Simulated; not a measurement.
An input for a plane-wave PAW code:

```yaml
crystal:
  lattice:
    - [0.0, 3.1173345893, 3.1173345893]
    - [3.1173345893, 0.0, 3.1173345893]
    - [3.1173345893, 3.1173345893, 0.0]
  atoms:
    - { symbol: Gd, position: [0.5, 0.5, 0.5], spin: 7.86 }
    - { symbol: Te, position: [0.0, 0.0, 0.0] }
basis:
  ecutwfc: 420
  ecutrho_ratio: 4
kpoints:
  mp_grid: { grid: [6, 6, 6] }
hamiltonian:
  xc: pbe
  hubbard: { sites: [{ species: Gd, l: f, u_eff: 6.0 }] }
scf:
  occupations: { method: gaussian, width: 0.05 }
output:
  forces: true
  stress: true
  eigenvalues: true
  populations: true
  hubbard: { sites: [{ species: Gd, l: f }] }
magnetization:
  spin_polarized: true
```

Launched as:
```sh
dft run input.yaml --threads 2 --pin off --max-ram 2662MiB --backend cpu --events-out ev --progress --plain --runs-dir out
```

The cell was built from a prototype; rock salt is the usual structure of such lanthanide and actinide compounds.

What the program printed, in part:

```
Gd: projections on atomic orbitals take those of the free atom [Kr 4d10] 4f7 5s2 5p6 5d1 6s2, of charge +0.00 (hamiltonian.pseudopotentials.projection_atoms); the dataset's partial waves leave at most 2.5e-4 of an orbital's norm unspanned inside its sphere
Te: projections on atomic orbitals take those of the free atom [Kr] 4d10 5s2 5p4, of charge +0.00 (hamiltonian.pseudopotentials.projection_atoms); the dataset's partial waves leave at most 7.8e-6 of an orbital's norm unspanned inside its sphere
Pseudopotentials: kind: paw
Pseudopotential: Gd, paw, valence charge 18, recommended cutoff 420 eV (normal), Gd.paw
Pseudopotential: Te, paw, valence charge 16, recommended cutoff 420 eV (normal), Te.paw
Crystal: 2 atoms, lattice volume = 60.587 Å³
Basis set: ecut = 420 eV, 1243 PW (Γ), exchange–correlation on 60×60×60 points (8 copies of the dense FFT grid, shifted against one another)
Bands: 26, of which v1, the nominal top of the filled ones, is band 17 counted from 1 (16 counted from 0)
Symmetry: 48 space group operations
Space group: Fm-3m (ITA 225), of the structure as read, at distance tolerance 3.9e-5 Å
Magnetic group: BNS 225.116 (UNI 1618), of the structure as read, at distance tolerance 3.9e-5 Å
k-points: 16 of 216
Initial density: superposition of atomic densities (chi_scale 0.1, normalization cell, long waves kept (reshape's long-wave potential 0.00 eV rms))
Starting moments: Σ|m| = 7.86 μB on 1 of 2 sites
Initial wavefunctions: pseudopotential atomic-orbital guess
Functional: x = pbe(κ = 0.804, μ = 0.21951), c = pbe(β = 0.06672)
```

SCF trace (energy estimate counted from the last row):
| iteration | ΔE (eV) | density residual (eV) | M (μB) |
| --- | --- | --- | --- |
| 1 | -0.030 | 1.87e0 | 7.077 |
| 2 | 0.615 | 1.45e-1 | 7.102 |
| 3 | 0.411 | 4.15e-2 | 7.128 |
| 4 | 0.117 | 3.25e-2 | 7.211 |
| 5 | 5.0e-03 | 5.70e-3 | 7.294 |
| 6 | 6.7e-04 | 5.49e-5 | 7.299 |
| 7 | 5.0e-06 | 2.54e-6 | 7.305 |
| 8 | 1.0e-06 | 3.40e-7 | 7.305 |
| 9 | 0.000 | 2.10e-8 | 7.305 |
| 10 | 0.000 | 8.19e-11 | 7.305 |

```
SCF 1 converged in 10 iterations: F = -16314.705096 eV  dr2 = 8.19e-11
SCF converged after 10 iterations
Magnetization: 7.3049 μB (20.6524 up, 13.3476 down)
Absolute magnetization: 7.3957 μB (∫|ρ↑−ρ↓|, with the PAW one-centre terms)
Per-site moments (μB) at R_I (Å): [(7.15988, 1.28590), (-0.04329, 1.28590)]
Free energy (F): -16314.705096 eV
E sigma→0 (E₀):  -16314.704296 eV
Entropy (-TS):   -0.001599 eV (-0.799 meV/atom)
Fermi energy:    13.030614 eV
--- Forces (eV/Å), atoms counted from 1 ---
  atom   1  Gd     0.00000000     0.00000000     0.00000000
  atom   2  Te     0.00000000     0.00000000     0.00000000
--- Stress (GPa, compression-positive) ---
        0.016884       0.000000       0.000000
        0.000000       0.016884       0.000000
        0.000000       0.000000       0.016884
  P = ⅓ Tr σ = 0.0169 GPa (0.169 kbar)
--- Band table (eV; the first three rows and the last of 32) ---
  k-point 0 ↑: bands = ["-33.6677", "-24.7775", "-24.7775", "-24.7531", "-24.7531", "-24.7531", "-11.0012", "-11.0012", "-11.0012", "-0.0202", "3.5873", "3.5873", "3.5873", "3.6133", "3.6434", "3.6434", "3.6434", "10.8982", "10.8982", "10.8982", "12.4579", "12.4579", "12.4579", "13.0500", "13.0500", "13.9509"]
  k-point 1 ↑: bands = ["-33.6667", "-24.7777", "-24.7777", "-24.7530", "-24.7529", "-24.7529", "-11.0338", "-11.0021", "-11.0021", "0.2003", "3.5964", "3.5966", "3.5966", "3.6186", "3.6369", "3.6369", "3.6438", "9.3430", "10.0424", "10.0424", "12.7915", "12.8506", "12.8506", "14.3033", "14.3033", "15.4552"]
  k-point 2 ↑: bands = ["-33.6647", "-24.7780", "-24.7780", "-24.7528", "-24.7525", "-24.7525", "-11.0976", "-11.0038", "-11.0038", "0.6960", "3.6142", "3.6142", "3.6237", "3.6259", "3.6259", "3.6417", "3.6446", "7.5538", "9.1345", "9.1345", "13.3577", "13.7348", "13.7348", "16.3098", "16.4080", "16.4080"]
  k-point 15 ↓: bands = ["-30.5075", "-24.7867", "-24.7849", "-24.7625", "-24.7615", "-24.7610", "-8.7830", "-8.7421", "-8.7270", "0.8360", "8.5444", "8.8726", "9.1274", "12.9021", "14.6637", "14.8131", "14.8656", "14.8689", "14.8805", "14.9681", "15.0479", "15.0756", "15.5688", "16.2249", "16.3625", "17.7545"]
--- Löwdin populations: 2 sites ---
  site symbol       q [e]    m [muB]
     0     Gd     17.8676     7.3706
     1     Te     16.0619    -0.0715
--- Occupation matrices: 1 shell (run DFT+U table (all-electron-ortho-atomic); ε = 1.94e-4) ---
  Gd0 f_4F up     Tr n = 6.9978  λ = 1.000 1.000 1.000 1.000 1.000 1.000 1.000
  Gd0 f_4F dn     Tr n = 0.0243  λ = 0.001 0.002 0.002 0.002 0.005 0.005 0.005
```

In short (PBE+U): pressure 0.0 GPa, gap on the mesh zero (metallic), site spin moments Gd 7.16 μB.

It ran for 4 s on 2 threads of Arm Neoverse V1, with other jobs on the host, peak memory 0.41 GiB.

No spin–orbit coupling, a notable omission for heavy elements. Site moments are of spin, integrated over atomic spheres. The k-mesh is coarse, so small energy differences aren't converged.
